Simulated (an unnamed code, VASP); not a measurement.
**CuO: VASP beside the unnamed code**

The input INCAR:

```
ALGO     = Normal         # electronic algorithm
EDIFF    = 1E-7           # SCF threshold, eV
ENCUT    = 520            # plane-wave cutoff, eV
GGA      = PS             # functional
ISIF     = 2              # what is computed and relaxed
ISMEAR   = -1             # smearing method
LASPH    = True           # aspherical terms in the spheres
LCHARG   = False          # write CHGCAR
LREAL    = False          # projectors in reciprocal space
LWAVE    = False          # write WAVECAR
NBANDS   = 16             # bands
NELM     = 80             # most SCF steps
PREC     = Accurate       # precision mode
SIGMA    = 0.05           # smearing width, eV
```

File KPOINTS:

```
k-points
0
Gamma
  10 10 10
```

Contents of POSCAR:

```
CuO
1.0
    0.0000000000      2.3728967245      2.3728967245
    2.3728967245      0.0000000000      2.3728967245
    2.3728967245      2.3728967245      0.0000000000
Cu O
1 1
Direct
    0.0000000000      0.0000000000      0.0000000000
    0.2500000000      0.2500000000      0.2500000000
```

input.yaml

```yaml
crystal:
  lattice:
    - [0.0, 2.3728967245, 2.3728967245]
    - [2.3728967245, 0.0, 2.3728967245]
    - [2.3728967245, 2.3728967245, 0.0]
  atoms:
    - { symbol: Cu, position: [0.0, 0.0, 0.0] }
    - { symbol: O, position: [0.25, 0.25, 0.25] }
hamiltonian:
  xc: pbesol
  pseudopotentials: { kind: paw }
kpoints:
  mp_grid: { grid: [10, 10, 10] }
scf:
  occupations: { method: fermi_dirac, width: 0.05 }
output:
  forces: true
  stress: true
  eigenvalues: true
  write_density: true
  write_potential: true
  elf: true
  volumetric_format: npy
```

Measurements of this composition are mostly on another form, of space group No. 15.

Alike in both runs: task single point; functional PBEsol; k mesh 10 × 10 × 10; occupations fermi-dirac, width 0.05 eV; no spin polarisation.

|  | VASP | unnamed code |
| --- | --- | --- |
| version | VASP 6.6.1 | unnamed code |
| potentials or method | VASP PAW PBE potentials, release 64 (Cu, O) | unnamed-code PAW |
| plane-wave cutoff (eV) | 520 | 420 |
| valence electrons in the cell | 17 | 25 |

```tsv
	VASP	unnamed code	unnamed code less VASP
gap on the k mesh at the Fermi level (eV)	none	none	-
pressure (GPa)	-19.1	-19.5	-0.36
```

A gap of «none» marks a metal or a gap that the smearing closes. The functional is the same, so the differences come from potentials, cutoffs and numerics. The two sets of potentials don't hold the same shells in valence.

Caveats: an odd number of electrons without spin polarisation forces a metal; a magnetic or distorted state may lie lower; the run has no spin polarisation; semilocal functionals often make such compounds metallic where correlation or magnetic order opens a gap, which also shifts bond lengths; so large a pressure means that the cell lies far from this level's equilibrium, or that cutoff or potentials fall short (VASP); the potentials were made for another functional, which shifts forces and pressure (VASP); the pressure holds a Pulay correction of +0.6 GPa for the finite cutoff (unnamed code).

Time and hardware:

|  | VASP | unnamed code |
| --- | --- | --- |
| wall time | not given | 1.5 s |
| run on | 1 core | 2 threads |
| processor | AMD EPYC 9R45 (Zen 5) | Arm Neoverse V1 |
| launch command | `mpirun -np 1 vasp_std > vasp.out` | `dft run input.yaml --threads 2 --pin off --max-ram 5632MiB --backend cpu --events-out ev --progress --plain --runs-dir out` |

Each run was timed once on a shared host, so it is rough. A time includes anything else that the run computed. The unnamed code was a development build. These times show the scale of the cost.
